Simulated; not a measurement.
Level of theory: DFT PBE, scalar-relativistic, plane waves, PAW. All cells share a 420 eV cutoff and Γ-centred k meshes spaced at most about 0.3 Å⁻¹ (about 0.25 or finer for metals, 2π included). No spin polarisation.

All energies are static (0 K, no zero-point motion).

Question: Which of these relaxed structures of SrAl3O2 is the lowest in energy?
A.

```
Sr Al O
1.0
     5.32929    0.00000    0.00000
    -2.66464    4.61530    0.00000
     0.00000    0.00000    3.70904
Sr Al O
1 3 2
Direct
  0.00000 0.00000 0.50000
  0.00000 0.50000 0.00000
  0.50000 0.50000 0.00000
  0.50000 0.00000 0.00000
  0.66667 0.33333 0.50000
  0.33333 0.66667 0.50000
```

B.

```
Sr Al O
1.0
     3.07090    0.00000    0.00000
    -1.53545    2.65948    0.00000
     0.00000    0.00000   10.27015
Sr Al O
1 3 2
Direct
  0.00000 0.00000 0.00000
  0.66667 0.33333 0.29503
  0.33333 0.66667 0.70497
  0.00000 0.00000 0.50000
  0.66667 0.33333 0.80277
  0.33333 0.66667 0.19723
```

C.

```
Sr Al O
1.0
     5.21341    0.00000    0.00000
    -2.60671    4.51495    0.00000
     0.00000    0.00000    5.03858
Sr Al O
1 3 2
Direct
  0.00000 0.00000 0.09491
  0.50000 0.00000 0.54478
  0.00000 0.50000 0.54478
  0.50000 0.50000 0.54478
  0.33333 0.66667 0.77832
  0.66667 0.33333 0.77832
```

Answer: B. The next of these, C, lies 56 meV/atom higher. Forms: B P-3m1; C P6mm; A P6/mmm. Counting O atoms around Al and Sr (those within 1.25 times the shortest such distance or 1.15 times the sum of covalent radii; the shortest distance is added where it is long for a bond; a slash parts the counts of unlike sites): B has Sr 6, Al 3/6 from 3.6 Å; C has Sr 6 from 3.4 Å, Al 2; A has Sr 6, Al 4 from 2.4 Å. All come from invented guesses.

In P-3m1, P6mm, P6/mmm an odd number of electrons in the primitive cell allows no gap without spin; a larger cell or a magnetic state could open one. A magnetic state wasn't ruled out in cells without spin, among them P-3m1, P6mm, P6/mmm. Cells relaxed within their symmetry can be saddle points. Some types were kept out of the candidates beforehand, so the set may lack a known form.
